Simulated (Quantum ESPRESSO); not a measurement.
The system is CuO.

```xyz
4
Lattice="3.1795 0.0000 0.0000 -1.5898 2.7536 0.0000 0.0000 0.0000 4.4315" Properties=species:S:1:pos:R:3 pbc="T T T"
Cu    0.0000    0.0000    0.0000
Cu    0.0000    0.0000    2.2157
O     0.0000    1.8357    1.1079
O     1.5898    0.9179    3.3236
```

Measurements of this composition are mostly on another form, of space group No. 15.

Base run:

```yaml
Program: Quantum ESPRESSO 7.5
Functional: PBE
Potentials_or_basis: SSSP 1.3 efficiency PBE
Cutoff: 748 eV
Density_cutoff: 5987 eV
k_mesh: 10 × 10 × 6
Occupations: fermi-dirac, width 0.05 eV
Spin: no spin polarisation
```

Its results: band gap on the k mesh none (metal or under the smearing width); pressure 5.9 GPa.

Task: The run is repeated on the same cell with these changes: functional from PBE to LDA; potentials or basis from SSSP 1.3 efficiency PBE to GBRV 1.5 LDA; cutoff from 748 eV to 762 eV; density cutoff from 5987 eV to 6095 eV; valence electrons from 34 to 50. What comes out?

Result: Band gap on the k mesh none (metal or under the smearing width); pressure -9.4 GPa.

Caveats: the run has no spin polarisation; semilocal functionals often make such compounds metallic where correlation or magnetic order opens a gap, which also shifts bond lengths.

Not every run made on this cell is shown here.

Wall-clock times with 4 atoms in the input: PBE single point, 48 s on one thread of Intel Xeon at 2.7 GHz; LDA band structure, 2.2 min on one thread of Arm Neoverse V1. Each time covers all that its run computed. The hosts were shared with other jobs, which can slow a run.
